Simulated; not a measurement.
**Structure optimisation: phosphorus, bcc**

Theory: DFT, PBEsol, plane waves (420 eV) with PAW, scalar-relativistic. (PAW data from PBE, frozen cores regenerated.)

k-point mesh 14×14×14, Fermi-Dirac smearing 0.1 eV, no spin polarisation. Cell and atoms relax.

Starting structure:

```yaml
crystal:
  lattice:
    - [-1.5612668457, 1.5612668457, 1.5612668457]
    - [1.5612668457, -1.5612668457, 1.5612668457]
    - [1.5612668457, 1.5612668457, -1.5612668457]
  atoms:
    - { symbol: P, position: [0.0, 0.0, 0.0] }
hamiltonian:
  xc: pbesol
  pseudopotentials:
    kind: paw
    paw:
      P: "pseudopotentials/P.paw"
basis:
  ecutwfc: 420
  fft_grid_basis: typed
kpoints:
  mp_grid: { grid: [14, 14, 14], shift: [0, 0, 0] }
magnetization:
  spin_polarized: false
scf:
  occupations: { method: fermi_dirac, width: 0.1 }
relax:
  max_steps: 60
  f_tol: 0.01
  cell: {}
```

Task: The pressure at the start is -9.6 GPa. By how much does the volume change?

Result: From 15.22 to 13.69 Å³ per atom, -10.1 %. The final cell has a = 3.014 Å.

Task: How much energy does the relaxation gain?

Result: 50.3 meV per atom.

Path of the relaxation (the plane waves are chosen anew near the end, which can shift the energy a little):

| step | E − E(final) (meV/atom) | V (Å³/atom) | P (GPa) | max force (eV/Å) |
| --- | --- | --- | --- | --- |
| 0 | 50.34 | 15.223 | -9.56 | 0.000 |
| 1 | 0.28 | 13.821 | -1.05 | 0.000 |
| 2 | -0.17 | 13.666 | 0.20 | 0.000 |
| 3 | -0.18 | 13.691 | 0.00 | 0.000 |
| 4 | 0.00 | 13.691 | -0.03 | 0.000 |

Cost: the PBEsol relaxation behind this needed 2.2 s (wall time) on 2 threads (processor not recorded). The program was a development build.
